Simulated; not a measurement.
Free-standing sheet of GaAsCl2 (a trial structure of the chair type), cell area 14.674 Å²:

```
CELL_PARAMETERS angstrom
4.11630 0.00000 0.00000
-2.05815 3.56482 0.00000
0.00000 0.00000 34.30667
ATOMIC_POSITIONS crystal
Ga 0.33333 0.66667 0.47756
As 0.66667 0.33333 0.45611
Cl 0.33333 0.66667 0.54041
Cl 0.66667 0.33333 0.39232
```

These are results of DFT PBE+D3(BJ), scalar-relativistic, plane waves, PAW, not measurements. Settings: cutoff 420 eV, Γ-centred mesh 9×9×1 on the computed 4-atom cell, Gaussian smearing of 0.02 eV; no spin polarisation. No periodic images along c.

In an external field along +c, atoms held, its energy changes by 5.897 meV a cell at +0.2 V/Å and by -24.601 meV at −0.2 V/Å.

Question: What dipole and polarisability along c does the sheet have?

Answer: ΔE = −pF − αF²/2. The odd part gives p = −[ΔE(+F) − ΔE(−F)]/(2F) = -0.0762 e·Å a cell (-0.366 D; the two faces differ). The even part gives α = −[ΔE(+F) + ΔE(−F)]/F² = 0.4676 e·Å²/V.

Question: What thickness does that polarisability stand for?

Answer: α/(ε0·A) = 0.4676 × 180.95/14.674 = 5.77 Å. For a slab of thickness t and dielectric constant ε this equals t(1 − 1/ε), so it is the thickness over which the sheet would screen the field wholly.

Question: Predict the energy change at +0.35 V/Å.

Answer: −p·0.35 − α·0.35²/2 = -1.95 meV; the calculation gives -1.97 meV, so the response is still linear.

Run times: 4 timed runs behind this (PBE+D3(BJ) single point; inputs of 4 atoms) needed 36 to 76 s of wall time each, on one thread (processor not recorded). The program was a development build.
